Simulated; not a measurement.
# Co: LDA, GGA and meta-GGA on one cell, part 2 of 2

How much do pressure and electronic structure of Co hang on the functional? The cell is held and solved under LDA, PBEsol, r²SCAN. Some runs scale the volume too.

Several functionals; a cell built from a prototype (bcc type), not taken from measurement.

**7. PBEsol, PAW, volume × 0.96**

input.yaml

```yaml
crystal:
  lattice:
    - [-1.3867935192, 1.3867935192, 1.3867935192]
    - [1.3867935192, -1.3867935192, 1.3867935192]
    - [1.3867935192, 1.3867935192, -1.3867935192]
  atoms:
    - { symbol: Co, position: [0.0, 0.0, 0.0], spin: 2.0 }
magnetization:
  spin_polarized: true
kpoints:
  mp_grid: { grid: [16, 16, 16] }
scf:
  occupations: { method: fermi_dirac, width: 0.08 }
hamiltonian:
  xc: pbesol
  pseudopotentials: { kind: paw }
output:
  forces: true
  stress: true
  eigenvalues: true
  efg: { contact_densities: true }
```

Standard output:

```text
Engine: dft
Pseudopotentials: kind: paw
Pseudopotential: Co, paw, valence charge 17, recommended cutoff 420 eV (normal)
Functional definition: PBEsol
  exchange = pbesol_x
  correlation = pbesol_c
Crystal: 1 atoms, lattice volume = 10.668 Å³
Basis set: ecut = 420 eV, 201 PW (Γ), exchange–correlation on 36×36×36 points (8 copies of the dense FFT grid, shifted against one another)
Bands: 14, of which v1, the nominal top of the filled ones, is band 9 counted from 1 (8 counted from 0)
Symmetry: 48 space group operations
Space group: Im-3m (ITA 229), of the structure as read, at distance tolerance 2.2e-5 Å
Magnetic group: BNS 229.140 (UNI 1642), of the structure as read, at distance tolerance 2.2e-5 Å
k-points: 145 of 4096
Non-local potential: Co, projectors of the file, l = 0: 3, l = 1: 2, l = 2: 3, l = 3: 1
PAW form: soft (Blöchl's): semilocal exchange-correlation on the pseudo side does not see the compensation charge
PAW frozen core: Co, regenerated for the run's functional, and the local potential with it (the file was generated under x = pbe(κ = 0.804, μ = 0.2195149727645171), c = pbe(β = 0.06672455060314922))
PAW one-centre angular grid: Co, 590 points (default); XC on 64 Gauss nodes
Initial density: superposition of atomic densities (chi_scale 0.1, normalization cell)
Starting moments: Σ|m| = 2 μB on 1 of 1 site
Initial wavefunctions: pseudopotential atomic-orbital guess
Functional: x = pbesol(κ = 0.804, μ = 0.12345679012345678), c = pbesol(β = 0.046)
SCF iter   1: F=—  HF=-5092.772779 eV  |F-HF|=—  |Δ(HF+E_count)|=         —  Δρ=1.20e-1 (↑5.21e-2 ↓1.20e-1)  dr2=1.74e0  dr2_m=1.30e-1  M=1.916 μB ∫|m|=1.962 μB  β_m=0.30  ethr=3.10e-3  ⟨swp⟩=5.0  Hψ=19839  notcnv=0
Mixer restart at iter 1: flushing history
preconditioner: auto → none  [metal: Δε(μ)=0.008 eV  Ē_g=15.497 eV  σ=0.080 eV  W_gap=0.03  n_scr=0 (ndim 8)  ℏωp=34.1 eV  f_vac=0.000  D(μ)=1.22/eV (n_scr^D=18)]
SCF iter   2: F=—  HF=-5092.107438 eV  |F-HF|=—  |Δ(HF+E_count)|=   6.65e-1  Δρ=5.03e-2 (↑5.03e-2 ↓1.89e-2)  dr2=1.12e-1  dr2_m=7.65e-2  M=1.881 μB ∫|m|=1.945 μB  β_m=0.28  ethr=3.10e-3  ⟨swp⟩=3.2  Hψ=10412  notcnv=0  defer=105
SCF iter   3: F=—  HF=-5092.384311 eV  |F-HF|=—  |Δ(HF+E_count)|=   2.77e-1  Δρ=2.38e-2 (↑2.38e-2 ↓1.85e-2)  dr2=9.33e-3  dr2_m=3.65e-2  M=1.861 μB ∫|m|=1.932 μB  β_m=0.54  ethr=6.56e-4  ⟨swp⟩=2.6  Hψ=8269  notcnv=0  defer=105
SCF iter   4: F=—  HF=-5092.834827 eV  |F-HF|=—  |Δ(HF+E_count)|=   4.51e-1  Δρ=1.63e-2 (↑6.35e-3 ↓1.63e-2)  dr2=2.66e-2  dr2_m=5.62e-3  M=1.763 μB ∫|m|=1.865 μB  β_m=0.77  ethr=5.49e-5  ⟨swp⟩=2.1  Hψ=8224  notcnv=0  defer=107
SCF iter   5: F=—  HF=-5092.881932 eV  |F-HF|=—  |Δ(HF+E_count)|=   4.71e-2  Δρ=1.01e-2 (↑6.34e-3 ↓1.01e-2)  dr2=1.64e-2  dr2_m=7.52e-4  M=1.735 μB ∫|m|=1.845 μB  β_m=0.88  ethr=5.49e-5  ⟨swp⟩=2.1  Hψ=6331  notcnv=0  defer=107
SCF iter   6: F=—  HF=-5092.893623 eV  |F-HF|=—  |Δ(HF+E_count)|=   1.17e-2  Δρ=1.67e-3 (↑1.67e-3 ↓6.07e-4)  dr2=7.56e-5  dr2_m=1.23e-4  M=1.715 μB ∫|m|=1.832 μB  β_m=0.94  ethr=5.49e-5  ⟨swp⟩=2.2  Hψ=7304  notcnv=0  defer=116
SCF iter   7: F=—  HF=-5092.893623 eV  |F-HF|=—  |Δ(HF+E_count)|=   3.06e-7  Δρ=6.13e-4 (↑6.13e-4 ↓2.43e-4)  dr2=1.07e-5  dr2_m=1.74e-5  M=1.715 μB ∫|m|=1.832 μB  β_m=0.97  ethr=4.45e-7  ⟨swp⟩=2.0  Hψ=5360  notcnv=0  defer=116
SCF iter   8: F=—  HF=-5092.893619 eV  |F-HF|=—  |Δ(HF+E_count)|=   4.10e-6  Δρ=3.19e-5 (↑3.17e-5 ↓3.19e-5)  dr2=7.82e-8  dr2_m=3.01e-8  M=1.715 μB ∫|m|=1.832 μB  β_m=0.84  ethr=6.27e-8  ⟨swp⟩=1.6  Hψ=4539  notcnv=0  defer=116
SCF iter   9: F=—  HF=-5092.893619 eV  |F-HF|=—  |Δ(HF+E_count)|=   3.11e-8  Δρ=8.26e-6 (↑8.26e-6 ↓7.12e-6)  dr2=3.56e-9  dr2_m=8.60e-10  M=1.715 μB ∫|m|=1.832 μB  β_m=0.92  ethr=4.60e-10  ⟨swp⟩=2.3  Hψ=6320  notcnv=0  defer=116
SCF iter  10: F=-5092.893619 eV  HF=-5092.893619 eV  |F-HF|=7.36e-10  |Δ(HF+E_count)|=   4.08e-9  Δρ=2.94e-6 (↑1.04e-6 ↓2.94e-6)  dr2=1.03e-9  dr2_m=1.02e-10  M=1.715 μB ∫|m|=1.832 μB  ethr=2.10e-11  ⟨swp⟩=2.7  Hψ=13152  notcnv=0
SCF 1 converged in 10 iterations: F = -5092.893619 eV  dr2 = 1.03e-9
SCF converged after 10 iterations
Magnetization: 1.7153 μB (9.3576 up, 7.6424 down)
Absolute magnetization: 1.8326 μB (∫|ρ↑−ρ↓|, with the PAW one-centre terms)
Spin contamination: 0.0232 ħ² per cell (⟨S²⟩ above its minimum at these occupations)
Per-site moments (μB) at R_I (Å): [(1.7690599643149627, 0.9908236943804288)]
Free energy (F): -5092.893619 eV
Harris-Foulkes:  -5092.893619 eV  (|F-HF|=7.36e-10)
Internal energy: -5092.861834 eV  (E = F + TS)
E sigma→0 (E₀):  -5092.877726 eV
Entropy (-TS):   -0.031785 eV (-31.785 meV/atom)
Fermi energy:    19.249415 eV
--- Per-component energies (eV) ---
  E_band       = -239.451192
  E_kinetic    = 453.799833
  E_local      = -2806.731644  (includes V_loc(G=0)·N_el)
  E_nonlocal   = 455.951796
  E_hartree    = 1174.475808
  E_xc         = -157.830049
  E_vxc        = -204.615790  (∫ρ·V_xc dr)
  E_paw        = -1482.558208  (= ΣΔE_a)
  E_vpaw       = -486.809316  (= ΣTr[D̂ρ^β])
  E_aug_tail   = 0.000099  (compensation charges beyond the density's cutoff)
  E_ewald      = -2730.157888
  E_core_change = 0.188419  (= ΣΔE_core)
  E_smearing   = -0.031785  (= −TS)
  E_closure    = 0.000000  (closes the sum)
  Σ components = -5092.893619   (vs F -5092.893619, Δ=0.00e0)
--- Forces (eV/Å), atoms counted from 1 ---
  atom   1  Co    -0.00000000     0.00000000     0.00000000
  max |Σ_I F_I| component: 1.40e-31 eV/Å
--- Stress (GPa, compression-positive) ---
       -1.694495       0.000000       0.000000
        0.000000      -1.694495       0.000000
        0.000000      -0.000000      -1.694495
  P = ⅓ Tr σ = -1.6945 GPa (-16.945 kbar)
--- PAW observables at the nuclei: V_zz in 10²¹ V/m², potentials from the cell's mean, atoms counted from 1 ---
  atom   1  Co V_zz =    -0.000000   η = 0.0000   by run symmetry: forbidden
            electrostatic potential = -3392.969645 V   contact ρ = 114445.596714 e/Å³   contact ρ_s (e/Å³): all electrons -2.646633, valence +2.088109
--- Band table (eV; the first three rows and the last of 290) ---
  k-point 0 ↑: bands = ["-76.9315", "-40.1169", "-40.1169", "-40.1169", "9.6888", "16.1538", "16.1538", "16.1538", "17.3724", "17.3724", "44.4704", "44.4704", "44.4704", "49.7367"]
  k-point 1 ↑: bands = ["-76.9291", "-40.1305", "-40.1215", "-40.1169", "9.8557", "16.1111", "16.1507", "16.2382", "17.3301", "17.3758", "43.3392", "44.2171", "44.3305", "48.8439"]
  k-point 2 ↑: bands = ["-76.9221", "-40.1692", "-40.1345", "-40.1168", "10.3444", "15.9909", "16.1260", "16.4838", "17.2385", "17.3870", "40.8145", "43.3054", "43.9975", "47.0745"]
  k-point 144 ↓: bands = ["-74.6854", "-38.3026", "-38.3026", "-38.3026", "15.1704", "15.1704", "20.2900", "20.2900", "20.2900", "28.8857", "28.8857", "28.8857", "35.4209", "35.4209"]
```

It took 5.5 s on 1 thread, shared host.

Read from it: pressure -1.69 GPa; no gap; spin moments Co 1.77 μB.

**8. r²SCAN, LAPW**

input.yaml

```yaml
crystal:
  lattice:
    - [-1.4057930516, 1.4057930516, 1.4057930516]
    - [1.4057930516, -1.4057930516, 1.4057930516]
    - [1.4057930516, 1.4057930516, -1.4057930516]
  atoms:
    - { symbol: Co, position: [0.0, 0.0, 0.0], spin: 2.0 }
magnetization:
  spin_polarized: true
kpoints:
  mp_grid: { grid: [16, 16, 16] }
  band_path:
    path:
      - [0.0, 0.0, 0.0]
      - [0.5, -0.5, 0.5]
      - [0.0, 0.0, 0.5]
      - [0.0, 0.0, 0.0]
      - [0.25, 0.25, 0.25]
      - [0.5, -0.5, 0.5]
      - [0.25, 0.25, 0.25]
      - [0.0, 0.0, 0.5]
    npoints: 5
scf:
  occupations: { method: fermi_dirac, width: 0.08 }
hamiltonian:
  xc: r2scan
  pseudopotentials: { kind: all_electron, lapw: { basis_error: 0.001 } }
output:
  forces: true
  stress: true
  eigenvalues: true
```

Standard output (excerpt; [...] marks lines left out):

```text
LAPW: plane waves up to 9.229 Å⁻¹, error target 1.0e-3 eV per atom; small_component_spin mean_spin; Co in spheres of 1.217 Å, 17 of its electrons in bands, Dirac shells []
[...]
[... 2 set-up lines as earlier in the session ...]
Functional definition: r2SCAN
[...]
Crystal: 1 atoms, lattice volume = 11.113 Å³
Basis set: ecut = 324.49171091986864 eV, 141 PW (Γ), exchange–correlation at level 3
Bands: 14, of which v1, the nominal top of the filled ones, is band 9 counted from 1 (8 counted from 0)
[... 2 set-up lines as earlier in the session ...]
Magnetic group: BNS 229.140 (UNI 1642), of the structure as read, at distance tolerance 2.2e-5 Å
k-points: 145 of 4096
[...]
Starting moments: Σ|m| = 2 μB on 1 of 1 site
[...]
SCF converged after 11 iterations
Magnetization: 1.9136 μB (9.4568 up, 7.5432 down)
Absolute magnetization: 2.1705 μB (∫|ρ↑−ρ↓|)
Spin contamination: 0.0611 ħ² per cell (⟨S²⟩ above its minimum at these occupations)
Per-site moments (μB) at R_I (Å): [(2.009433468397333, 1.2174524770077866)]
Free energy (F): -37924.131311 eV
[...]
E sigma→0 (E₀):  -37924.122347 eV
Entropy (-TS):   -0.017927 eV (-17.927 meV/atom)
Fermi energy:    19.115859 eV
[...]
--- Forces (eV/Å), atoms counted from 1 ---
  atom   1  Co     0.00000000    -0.00000000     0.00000000
[...]
--- Stress (GPa, compression-positive) ---
       -2.554109       0.000000      -0.000000
        0.000000      -2.554109      -0.000000
       -0.000000      -0.000000      -2.554109
  P = ⅓ Tr σ = -2.5541 GPa (-25.541 kbar)
--- Band table (eV; the first three rows and the last of 290) ---
  k-point 0 ↑: bands = ["-81.8730", "-43.5270", "-43.5270", "-43.5270", "9.2241", "15.2083", "15.2083", "15.2083", "15.9490", "15.9490", "44.6208", "44.6208", "44.6208", "49.7498"]
[...]
```

Wall time 44 s (1 thread, shared host).

In short: pressure -2.55 GPa; no gap; spin moments Co 2.01 μB.

**9. r²SCAN, PAW**

input.yaml: that of step 8 with these lines changed.

```diff
@@ -26,3 +26,3 @@
   xc: r2scan
-  pseudopotentials: { kind: all_electron, lapw: { basis_error: 0.001 } }
+  pseudopotentials: { kind: paw }
 output:
@@ -31 +31,2 @@
   eigenvalues: true
+  efg: { contact_densities: true }
```

Standard output:

```text
[... 2 set-up lines as earlier in the session ...]
Pseudopotential: Co, paw, valence charge 17, recommended cutoff 500 eV (meta_gga)
[... 1 set-up line as earlier in the session ...]
  parameter k0 = 0.174
  parameter k1 = 0.065
  parameter a1 = 4.9479
  exchange = r2scan_x(k0 = k0, k1 = k1, a1 = a1)
  correlation = r2scan_c
Crystal: 1 atoms, lattice volume = 11.113 Å³
Basis set: ecut = 500 eV, 321 PW (Γ), exchange–correlation on 72×72×72 points (64 copies of the dense FFT grid, shifted against one another)
Bands: 14, of which v1, the nominal top of the filled ones, is band 9 counted from 1 (8 counted from 0)
[... 2 set-up lines as earlier in the session ...]
Magnetic group: BNS 229.140 (UNI 1642), of the structure as read, at distance tolerance 2.2e-5 Å
k-points: 145 of 4096
[... 2 set-up lines as earlier in the session ...]
PAW frozen core: Co, regenerated for the run's functional (the file was generated under x = pbe(κ = 0.804, μ = 0.2195149727645171), c = pbe(β = 0.06672455060314922))
PAW one-centre angular grid: Co, 590 points (default); XC on 160 Gauss nodes
[... 1 set-up line as earlier in the session ...]
Starting moments: Σ|m| = 2 μB on 1 of 1 site
[... 1 set-up line as earlier in the session ...]
Functional: x = r2scan, c = r2scan; τ floored in thin density (d = 2e-4 eV/Å³)
SCF iter   1: F=—  HF=-5131.059106 eV  |F-HF|=—  |Δ(HF+E_count)|=         —  Δρ=1.21e-1 (↑8.36e-3 ↓1.21e-1)  dr2=9.90e-1  dr2_τ=1.03e-2  dr2_m=3.61e-1  M=2.038 μB ∫|m|=2.121 μB  β_m=1.00  ethr=3.10e-3  ⟨swp⟩=5.0  Hψ=20054  notcnv=0
Mixer restart at iter 1: flushing history
preconditioner: auto → none  [metal: Δε(μ)=0.011 eV  Ē_g=15.988 eV  σ=0.080 eV  W_gap=0.03  n_scr=0 (ndim 8)  ℏωp=33.4 eV  f_vac=0.000  D(μ)=1.18/eV (n_scr^D=12)]
SCF iter   2: F=—  HF=-5130.847569 eV  |F-HF|=—  |Δ(HF+E_count)|=   2.12e-1  Δρ=2.90e-2 (↑2.90e-2 ↓1.70e-2)  dr2=6.62e-2  dr2_τ=5.15e-3  dr2_m=1.07e-2  M=1.978 μB ∫|m|=2.169 μB  β_m=1.00  ethr=3.10e-3  ⟨swp⟩=2.9  Hψ=9824  notcnv=0  defer=101  κ⁻¹=1.0e0(r=1)
SCF iter   3: F=—  HF=-5131.242483 eV  |F-HF|=—  |Δ(HF+E_count)|=         —  Δρ=6.06e-2 (↑2.25e-2 ↓6.06e-2)  dr2=1.36e-1  dr2_τ=1.59e-3  dr2_m=1.52e-1  M=2.203 μB ∫|m|=2.409 μB  β_m=1.00  ethr=3.89e-4  ⟨swp⟩=2.6  Hψ=7864  notcnv=0  defer=101
Mixer restart at iter 3: flushing history
SCF iter   4: F=—  HF=-5131.896124 eV  |F-HF|=—  |Δ(HF+E_count)|=   6.54e-1  Δρ=1.25e-1 (↑5.42e-2 ↓1.25e-1)  dr2=1.95e0  dr2_τ=6.04e-3  dr2_m=1.54e-1  M=1.892 μB ∫|m|=2.159 μB  β_m=1.00  ethr=2.94e-4  ⟨swp⟩=3.0  Hψ=9685  notcnv=0  defer=105
SCF iter   5: F=—  HF=-5131.542334 eV  |F-HF|=—  |Δ(HF+E_count)|=   3.54e-1  Δρ=1.22e-2 (↑8.69e-3 ↓1.22e-2)  dr2=1.06e-2  dr2_τ=9.70e-3  dr2_m=1.92e-3  M=1.951 μB ∫|m|=2.199 μB  β_m=1.00  ethr=2.94e-4  ⟨swp⟩=3.0  Hψ=11187  notcnv=0  defer=112  κ⁻¹=1.0e0(r=1)
SCF iter   6: F=—  HF=-5131.549892 eV  |F-HF|=—  |Δ(HF+E_count)|=   7.56e-3  Δρ=6.31e-3 (↑4.48e-3 ↓6.31e-3)  dr2=1.08e-2  dr2_τ=1.13e-4  dr2_m=2.09e-4  M=1.935 μB ∫|m|=2.191 μB  β_m=1.00  ethr=6.26e-5  ⟨swp⟩=2.1  Hψ=9009  notcnv=0  defer=112  κ⁻¹=4.2e-3(r=2)
SCF iter   7: F=—  HF=-5131.561163 eV  |F-HF|=—  |Δ(HF+E_count)|=   1.13e-2  Δρ=4.38e-3 (↑2.68e-3 ↓4.38e-3)  dr2=4.38e-3  dr2_τ=4.75e-5  dr2_m=1.85e-4  M=1.928 μB ∫|m|=2.185 μB  β_m=1.00  ethr=6.26e-5  ⟨swp⟩=1.0  Hψ=4060  notcnv=0  defer=112  κ⁻¹=1.3e-4(r=3)
SCF iter   8: F=—  HF=-5131.572523 eV  |F-HF|=—  |Δ(HF+E_count)|=   1.14e-2  Δρ=8.32e-4 (↑5.24e-4 ↓8.32e-4)  dr2=1.50e-4  dr2_τ=3.48e-6  dr2_m=3.91e-6  M=1.917 μB ∫|m|=2.173 μB  β_m=1.00  ethr=2.58e-5  ⟨swp⟩=2.0  Hψ=7052  notcnv=0  defer=112  κ⁻¹=2.0e-5(r=4)
SCF iter   9: F=—  HF=-5131.573495 eV  |F-HF|=—  |Δ(HF+E_count)|=   9.71e-4  Δρ=2.48e-4 (↑2.48e-4 ↓2.37e-4)  dr2=5.04e-6  dr2_τ=1.63e-7  dr2_m=6.80e-7  M=1.914 μB ∫|m|=2.170 μB  β_m=1.00  ethr=8.83e-7  ⟨swp⟩=2.3  Hψ=6230  notcnv=0  defer=112  κ⁻¹=6.4e-7(r=5)
SCF iter  10: F=—  HF=-5131.573577 eV  |F-HF|=—  |Δ(HF+E_count)|=   8.24e-5  Δρ=1.66e-4 (↑1.38e-4 ↓1.66e-4)  dr2=1.23e-6  dr2_τ=6.75e-8  dr2_m=8.96e-7  M=1.913 μB ∫|m|=2.168 μB  β_m=1.00  ethr=2.97e-8  ⟨swp⟩=2.0  Hψ=6551  notcnv=0  defer=112  κ⁻¹=1.2e-7(r=6)
SCF iter  11: F=—  HF=-5131.573594 eV  |F-HF|=—  |Δ(HF+E_count)|=   1.75e-5  Δρ=7.11e-5 (↑6.75e-5 ↓7.11e-5)  dr2=6.44e-8  dr2_τ=7.75e-9  dr2_m=3.88e-7  M=1.913 μB ∫|m|=2.168 μB  β_m=1.00  ethr=7.23e-9  ⟨swp⟩=2.0  Hψ=6583  notcnv=0  defer=112  κ⁻¹=1.9e-8(r=7)
SCF iter  12: F=—  HF=-5131.573595 eV  |F-HF|=—  |Δ(HF+E_count)|=   3.47e-7  Δρ=4.38e-5 (↑4.38e-5 ↓1.50e-5)  dr2=9.45e-8  dr2_τ=4.25e-9  dr2_m=5.27e-8  M=1.912 μB ∫|m|=2.168 μB  β_m=1.00  ethr=3.79e-10  ⟨swp⟩=2.0  Hψ=6459  notcnv=0  defer=112  κ⁻¹=6.2e-9(r=8)
SCF iter  13: F=—  HF=-5131.573595 eV  |F-HF|=—  |Δ(HF+E_count)|=   2.62e-7  Δρ=1.22e-5 (↑1.22e-5 ↓1.11e-5)  dr2=1.62e-8  dr2_τ=8.90e-10  dr2_m=2.74e-10  M=1.913 μB ∫|m|=2.168 μB  β_m=1.00  ethr=3.79e-10  ⟨swp⟩=2.4  Hψ=6054  notcnv=0  defer=112  κ⁻¹=6.4e-8(r=8)
SCF iter  14: F=—  HF=-5131.573596 eV  |F-HF|=—  |Δ(HF+E_count)|=   4.70e-7  Δρ=4.22e-6 (↑4.22e-6 ↓3.79e-6)  dr2=6.66e-10  dr2_τ=1.37e-10  dr2_m=5.80e-10  M=1.913 μB ∫|m|=2.168 μB  β_m=1.00  ethr=9.53e-11  ⟨swp⟩=2.0  Hψ=6572  notcnv=0  defer=112  κ⁻¹=1.0e-7(r=8)
SCF iter  15: F=-5131.573596 eV  HF=-5131.573596 eV  |F-HF|=1.89e-9  |Δ(HF+E_count)|=   4.47e-8  Δρ=2.35e-6 (↑1.64e-6 ↓2.35e-6)  dr2=3.54e-10  dr2_τ=4.16e-11  dr2_m=2.87e-11  M=1.913 μB ∫|m|=2.168 μB  ethr=3.91e-12  ⟨swp⟩=3.1  Hψ=14290  notcnv=0
SCF 1 converged in 15 iterations: F = -5131.573596 eV  dr2 = 3.54e-10
this state was not tested for a lower state beside it, because the mixer in use, unlike msr1, does not test its closes by its own steps (another_mixer; see scf.mixing.algorithm and scf.lower_state_search)
NSCF: frozen V_eff on 36 k-points
SCF converged after 15 iterations
Magnetization: 1.9126 μB (9.4563 up, 7.5437 down)
Absolute magnetization: 2.1687 μB (∫|ρ↑−ρ↓|, with the PAW one-centre terms)
Spin contamination: 0.0602 ħ² per cell (⟨S²⟩ above its minimum at these occupations)
Per-site moments (μB) at R_I (Å): [(2.030768520320431, 1.0043983084981298)]
Free energy (F): -5131.573596 eV
Harris-Foulkes:  -5131.573596 eV  (|F-HF|=1.89e-9)
Internal energy: -5131.555084 eV  (E = F + TS)
E sigma→0 (E₀):  -5131.564340 eV
Entropy (-TS):   -0.018511 eV (-18.511 meV/atom)
Fermi energy:    18.733673 eV
--- Per-component energies (eV) ---
  E_band       = -278.414365
  E_kinetic    = 452.613071
  E_local      = -2865.943031  (includes V_loc(G=0)·N_el)
  E_nonlocal   = 456.297753
  E_hartree    = 1200.011862
  E_xc         = -157.383499
  E_vxc        = -229.501884  (∫ρ·V_xc dr)
  E_paw        = -1523.596728  (= ΣΔE_a)
  E_vpaw       = -506.568680  (= ΣTr[D̂ρ^β])
  E_aug_tail   = 0.000034  (compensation charges beyond the density's cutoff)
  E_vtau       = 14.663618  (kinetic-family band-sum trace: ∫τ·v_τ [+ j·A + Jᵃ·Aᵃ] dr)
  E_ewald      = -2693.259339
  E_core_change = -0.295206  (= ΣΔE_core)
  E_smearing   = -0.018511  (= −TS)
  E_closure    = -0.000000  (closes the sum)
  Σ components = -5131.573596   (vs F -5131.573596, Δ=0.00e0)
--- Forces (eV/Å), atoms counted from 1 ---
  atom   1  Co    -0.00000000     0.00000000     0.00000000
  max |Σ_I F_I| component: 8.22e-32 eV/Å
--- Stress (GPa, compression-positive) ---
       -2.922926       0.000000      -0.000000
       -0.000000      -2.922926      -0.000000
        0.000000      -0.000000      -2.922926
  P = ⅓ Tr σ = -2.9229 GPa (-29.229 kbar)
--- PAW observables at the nuclei: V_zz in 10²¹ V/m², potentials from the cell's mean, atoms counted from 1 ---
  atom   1  Co V_zz =    -0.000000   η = 0.0000   by run symmetry: forbidden
            electrostatic potential = -3392.460569 V   contact ρ = 114584.433611 e/Å³   contact ρ_s (e/Å³): all electrons -1.884541, valence +3.563214
--- Band table (eV; the first three rows and the last of 290) ---
  k-point 0 ↑: bands = ["-82.2643", "-43.8869", "-43.8869", "-43.8869", "8.8381", "14.8129", "14.8129", "14.8129", "15.6202", "15.6202", "44.2168", "44.2168", "44.2168", "49.2814"]
  k-point 1 ↑: bands = ["-82.2623", "-43.8984", "-43.8908", "-43.8869", "9.0054", "14.7741", "14.8108", "14.8922", "15.5839", "15.6233", "42.9652", "43.9262", "44.0339", "48.3039"]
  k-point 2 ↑: bands = ["-82.2568", "-43.9308", "-43.9018", "-43.8868", "9.4949", "14.6645", "14.7839", "15.1224", "15.5145", "15.6332", "40.2523", "42.9187", "43.6077", "46.3141"]
  k-point 144 ↓: bands = ["-78.8855", "-40.8897", "-40.8897", "-40.8897", "14.9270", "14.9270", "19.4133", "19.4133", "19.4133", "28.0682", "28.0682", "28.0682", "34.7084", "34.7084"]
```

Run time: 15 s. Hardware: 1 thread, shared host.

This run gives: pressure -2.92 GPa; no gap; spin moments Co 2.03 μB.

**10. Comparison**

| run | pressure (GPa) | moment Co (μB) | SCF cycles, all passes |
| --- | --- | --- | --- |
| LDA, LAPW | -18.18 | 1.74 | 8 |
| LDA, PAW | -18.03 | 1.75 | 10 |
| PBEsol, LAPW | -9.90 | 1.81 | 8 |
| PBEsol, PAW | -9.83 | 1.82 | 9 |
| PBEsol, LAPW, volume × 0.96 | -1.79 | 1.77 | 8 |
| PBEsol, PAW, volume × 0.96 | -1.69 | 1.77 | 10 |
| r²SCAN, LAPW | -2.55 | 2.01 | 11 |
| r²SCAN, PAW | -2.92 | 2.03 | 15 |

**11. What came out**

The summary covers parts 1 to 2.

| quantity | value |
| --- | --- |
| pressure, LDA (LAPW) | -18.18 GPa |
| pressure, PBEsol (LAPW) | -9.90 GPa |
| pressure, r²SCAN (LAPW) | -2.55 GPa |
| pressure, PBEsol, LAPW, volume × 0.96 | -1.79 GPa |

**Reading.** At the same cell the pressure rises in the order LDA (-18.2 GPa) < PBEsol (-9.9 GPa) < r²SCAN (-2.6 GPa) (LAPW): the lower it is, the smaller the cell that the functional wants. A straight line through the two PBEsol volumes puts zero pressure near 10.57 Å³/atom. Over the pairs set side by side here (LDA, PBEsol, PBEsol, r²SCAN), PAW stays within 0.37 GPa of LAPW. Other magnetic orders may lie lower; this is the state that the run reached.
